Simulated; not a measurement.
Molecular dynamics on a 2×2×2 supercell (16 atoms) of CdS (rocksalt), relaxed with r2SCAN. Forces come from PBEsol: a Langevin thermostat at fixed volume, 800 K, steps of 1.5 fs. Spin polarisation is off, nuclei are classical, and the run is far too short for thermal averages. The structure comes from a prototype and may be hypothetical.

```yaml
crystal:
  lattice:
    - [0.0, 5.4535530884, 5.4535530884]
    - [5.4535530884, 0.0, 5.4535530884]
    - [5.4535530884, 5.4535530884, 0.0]
  atoms:
    - { symbol: Cd, position: [0.0, 0.0, 0.0] }
    - { symbol: S, position: [0.25, 0.25, 0.25] }
    - { symbol: Cd, position: [0.0, 0.0, 0.5] }
    - { symbol: S, position: [0.25, 0.25, 0.75] }
    - { symbol: Cd, position: [0.0, 0.5, 0.0] }
    - { symbol: S, position: [0.25, 0.75, 0.25] }
    - { symbol: Cd, position: [0.0, 0.5, 0.5] }
    - { symbol: S, position: [0.25, 0.75, 0.75] }
    - { symbol: Cd, position: [0.5, 0.0, 0.0] }
    - { symbol: S, position: [0.75, 0.25, 0.25] }
    - { symbol: Cd, position: [0.5, 0.0, 0.5] }
    - { symbol: S, position: [0.75, 0.25, 0.75] }
    - { symbol: Cd, position: [0.5, 0.5, 0.0] }
    - { symbol: S, position: [0.75, 0.75, 0.25] }
    - { symbol: Cd, position: [0.5, 0.5, 0.5] }
    - { symbol: S, position: [0.75, 0.75, 0.75] }
kpoints:
  mp_grid: { grid: [2, 2, 2] }
hamiltonian:
  xc: pbesol
scf:
  occupations: { method: fermi_dirac, width: 0.069 }
md:
  ensemble: nvt_langevin
  temperature: 800
  timestep: 1.5
  n_steps: 30
  initial_velocities: maxwell_boltzmann
  seed: 9880
```

Run as `dft run input.yaml --threads 4 --pin off --max-ram 3686MiB --backend cpu --events-out ev --progress --plain --runs-dir out`.

**Question.** It ran on 4 threads of Arm Neoverse V1, with other jobs on the host. About how long did it take, and how much host memory at the peak?

**Answer.** About 2.1 min, with a peak of 1.3 GiB.

```tsv
step	t (fs)	T (K)	free energy F from step 0 (meV/atom)	kinetic energy (meV/atom)	largest force (eV/Å)
0	0	750	0.0	96.9	0.00
1	1.5	700	0.1	90.5	0.10
2	3	675	0.4	87.2	0.20
3	4.5	658	0.9	85.1	0.30
4	6	673	1.7	87.0	0.40
5	7.5	602	2.6	77.8	0.48
6	9	620	3.7	80.2	0.55
7	10.5	579	4.9	74.8	0.61
8	12	549	6.2	71.0	0.66
9	13.5	493	7.7	63.8	0.71
10	15	491	9.3	63.4	0.76
11	16.5	461	11.0	59.6	0.80
12	18	403	12.7	52.1	0.84
13	19.5	395	14.5	51.0	0.89
14	21	385	16.4	49.7	0.95
15	22.5	378	18.4	48.8	1.01
16	24	360	20.3	46.5	1.07
17	25.5	367	22.1	47.5	1.11
18	27	405	23.8	52.4	1.16
19	28.5	410	25.6	53.0	1.20
20	30	399	27.4	51.5	1.24
21	31.5	387	28.9	50.1	1.27
22	33	415	30.3	53.7	1.30
23	34.5	395	31.4	51.0	1.32
24	36	412	32.1	53.3	1.33
25	37.5	410	32.6	53.0	1.32
26	39	458	33.1	59.3	1.31
27	40.5	501	33.5	64.8	1.28
28	42	484	33.6	62.6	1.24
29	43.5	479	33.6	61.9	1.19
30	45	483	33.3	62.4	1.14
```

The temperature starts at 750 K, is lowest at step 16 (360 K, 24 fs) and ends at 483 K. The thermostat hasn't had time to restore it. The atoms start on their lattice sites with kinetic energy alone, so much of it first passes into potential energy. By the last step the atoms have moved 0.17 Å in the root mean square, the drift of the whole cell taken out, 0.28 Å at most.

Positions (Å) and forces (eV/Å) at step 30:
```
Cd   0.018  -0.022   0.022    -0.724   0.084  -0.187
S    2.682   2.671   2.800     0.228  -0.140  -0.085
Cd   2.711   2.697  -0.109    -0.020   0.279   0.715
S    5.285   5.481   2.917    -0.100  -0.795  -0.772
Cd   2.676  -0.032   2.775     0.238   0.789  -0.098
S    5.650   2.649   5.489    -0.491   0.456   0.213
Cd   5.653   2.764   2.669    -1.078  -0.145   0.178
S    8.117   5.642   5.393     0.500  -0.202   0.265
Cd  -0.073   2.602   2.718     0.739   0.547  -0.477
S    2.534   5.477   5.421     0.652  -0.587   0.721
Cd   2.706   5.543   2.760     0.254  -0.604  -0.334
S    5.262   8.119   5.290    -0.046   0.550   0.559
Cd   2.610   2.816   5.465     0.275  -0.145  -0.503
S    5.685   5.590   8.212    -0.805  -0.004  -0.621
Cd   5.406   5.477   5.411     0.155  -0.379   0.912
S    8.195   8.312   8.146     0.223   0.294  -0.485
```
